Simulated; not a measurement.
Input

```yaml
crystal:
  lattice:
    - [0.0, 3.5241959435, 3.5241959435]
    - [3.5241959435, 0.0, 3.5241959435]
    - [3.5241959435, 3.5241959435, 0.0]
  atoms:
    - { symbol: Bi, position: [0.125, 0.125, 0.125] }
    - { symbol: Bi, position: [0.875, 0.875, 0.875] }
hamiltonian:
  xc: revpbe
  pseudopotentials:
    kind: paw
    paw:
      Bi: "pseudopotentials/Bi.paw"
basis:
  ecutwfc: 420
  fft_grid_basis: typed
kpoints:
  mp_grid: { grid: [9, 9, 9], shift: [0, 0, 0] }
magnetization:
  spin_polarized: false
scf:
  occupations: { method: fermi_dirac, width: 0.1 }
  lower_state_search: "off"
output:
  stress: true
  write_density: true
  write_potential: true
  elf: true
  volumetric_format: npy
```

Terminal output

```
Engine: dft, aarch64-unknown-linux-gnu
Pseudopotentials: kind: paw
Pseudopotential: Bi, paw, valence charge 15, recommended cutoff 420 eV (normal) 
Functional definition: revPBE
  parameter kappa = 1.245
  parameter beta = 0.06672455060314922
  exchange = pbe_x(kappa = kappa, mu = beta*pi^2/3)
  correlation = pbe_c(beta = beta)
Crystal: 2 atoms, lattice volume = 87.541 Å³
Basis set: ecut = 420 eV, 1687 PW (Γ)
Bands: 19, of which v1, the nominal top of the filled ones, is band 15 counted from 1 (14 counted from 0)
Symmetry: 48 space group operations
Space group: Fd-3m (ITA 227), of the structure as read, at distance tolerance 4.4e-5 Å
k-points: 35 of 729
Non-local potential: Bi, projectors of the file, l = 0: 2, l = 1: 2, l = 2: 2, l = 3: 2
PAW form: soft (Blöchl's): semilocal exchange-correlation on the pseudo side does not see the compensation charge
PAW frozen core: Bi, regenerated for the run's functional, and the local potential with it (the file was generated under x = pbe(κ = 0.804, μ = 0.2195149727645171), c = pbe(β = 0.06672455060314922))
PAW one-centre angular grid: Bi, 590 points (default); XC on 64 Gauss nodes
Initial density: superposition of atomic densities (neutral atoms: chi_scale 0, normalization atom), corrected by the library's trained network
Initial wavefunctions: pseudopotential atomic-orbital guess
Functional: x = revpbe(κ = 1.245, μ = 0.2195149727645171), c = pbe(β = 0.06672455060314922)
SCF iter   1: F=—  HF=-24814.850531 eV  |F-HF|=—  |Δ(HF+E_count)|=         —  Δρ=1.67e-3  dr2=4.16e-3  ethr=1.77e-3  ⟨swp⟩=5.9  Hψ=3467  notcnv=0
SCF iter   2: F=—  HF=-24814.850211 eV  |F-HF|=—  |Δ(HF+E_count)|=   3.20e-4  Δρ=1.06e-3  dr2=7.24e-4  ethr=1.39e-5  ⟨swp⟩=2.0  Hψ=1585  notcnv=0
SCF iter   3: F=—  HF=-24814.850120 eV  |F-HF|=—  |Δ(HF+E_count)|=   9.08e-5  Δρ=3.37e-4  dr2=1.74e-4  ethr=2.41e-6  ⟨swp⟩=2.0  Hψ=1196  notcnv=0
SCF iter   4: F=—  HF=-24814.850094 eV  |F-HF|=—  |Δ(HF+E_count)|=   2.61e-5  Δρ=1.59e-4  dr2=3.62e-5  ethr=5.78e-7  ⟨swp⟩=3.0  Hψ=1234  notcnv=0
SCF iter   5: F=—  HF=-24814.850120 eV  |F-HF|=—  |Δ(HF+E_count)|=   2.61e-5  Δρ=4.67e-5  dr2=2.71e-6  ethr=1.21e-7  ⟨swp⟩=2.9  Hψ=1182  notcnv=0
SCF iter   6: F=-24814.850120 eV  HF=-24814.850120 eV  |F-HF|=1.02e-8  |Δ(HF+E_count)|=   3.01e-7  Δρ=5.69e-6  dr2=4.04e-8  ethr=3.33e-10  ⟨swp⟩=9.4  Hψ=5784  notcnv=0
SCF 1 converged in 6 iterations: F = -24814.850120 eV  dr2 = 4.04e-8
SCF converged after 6 iterations
Free energy (F): -24814.850120 eV
Harris-Foulkes:  -24814.850120 eV  (|F-HF|=1.02e-8)
Internal energy: -24814.810639 eV  (E = F + TS)
E sigma→0 (E₀):  -24814.830379 eV
Entropy (-TS):   -0.039481 eV (-19.741 meV/atom)
Fermi energy:    7.228863 eV
--- Per-component energies (eV) ---
  E_band       = -294.698159
  E_kinetic    = 605.987493
  E_local      = -3664.006131  (includes V_loc(G=0)·N_el)
  E_nonlocal   = 1118.159674
  E_hartree    = 1252.015300
  E_xc         = -303.097136
  E_vxc        = -288.404369  (∫ρ·V_xc dr)
  E_paw        = -21347.812406  (= ΣΔE_a)
  E_vpaw       = -570.451141  (= ΣTr[D̂ρ^β])
  E_aug_tail   = -0.000836  (compensation charges beyond the density's cutoff)
  E_ewald      = -2476.138707
  E_core_change = 0.082111  (= ΣΔE_core)
  E_smearing   = -0.039481  (= −TS)
  E_closure    = 0.000000  (closes the sum)
  Σ components = -24814.850120   (vs F -24814.850120, Δ=0.00e0)
--- Stress (GPa, compression-positive) ---
        4.482292       0.000000      -0.000000
       -0.000000       4.482292       0.000000
       -0.000000       0.000000       4.482292
  P = ⅓ Tr σ = 4.4823 GPa (44.823 kbar)
--- Band table (eV; the first three rows and the last of 35) ---
  k-point 0: bands = ["-15.7118", "-15.7118", "-15.7118", "-15.6594", "-15.6594", "-15.4413", "-15.4413", "-15.4312", "-15.4312", "-15.4312", "-5.6688", "-0.2245", "5.8288", "5.8288", "5.8288", "8.1070", "8.1070", "8.1070", "10.6516"]
  k-point 1: bands = ["-15.7175", "-15.7175", "-15.7094", "-15.6515", "-15.6515", "-15.4547", "-15.4547", "-15.4345", "-15.4194", "-15.4194", "-5.5850", "-0.4547", "5.6796", "5.6796", "5.6809", "8.2792", "8.3123", "8.3123", "11.1837"]
  k-point 2: bands = ["-15.7272", "-15.7272", "-15.7031", "-15.6363", "-15.6363", "-15.4707", "-15.4707", "-15.4430", "-15.4072", "-15.4072", "-5.3459", "-1.0325", "5.3141", "5.3816", "5.3816", "8.7266", "8.7266", "8.9715", "12.1394"]
  k-point 34: bands = ["-15.7623", "-15.7577", "-15.6232", "-15.5838", "-15.5698", "-15.5413", "-15.5373", "-15.5088", "-15.3728", "-15.3683", "-3.8650", "-3.2298", "3.6171", "3.9400", "7.5933", "8.2029", "10.1022", "10.5295", "13.3170"]
```

The revPBE equation of state behind this (2 atoms in its input) took 2.7 s of wall time on 2 threads (processor not recorded). The program was a development build.
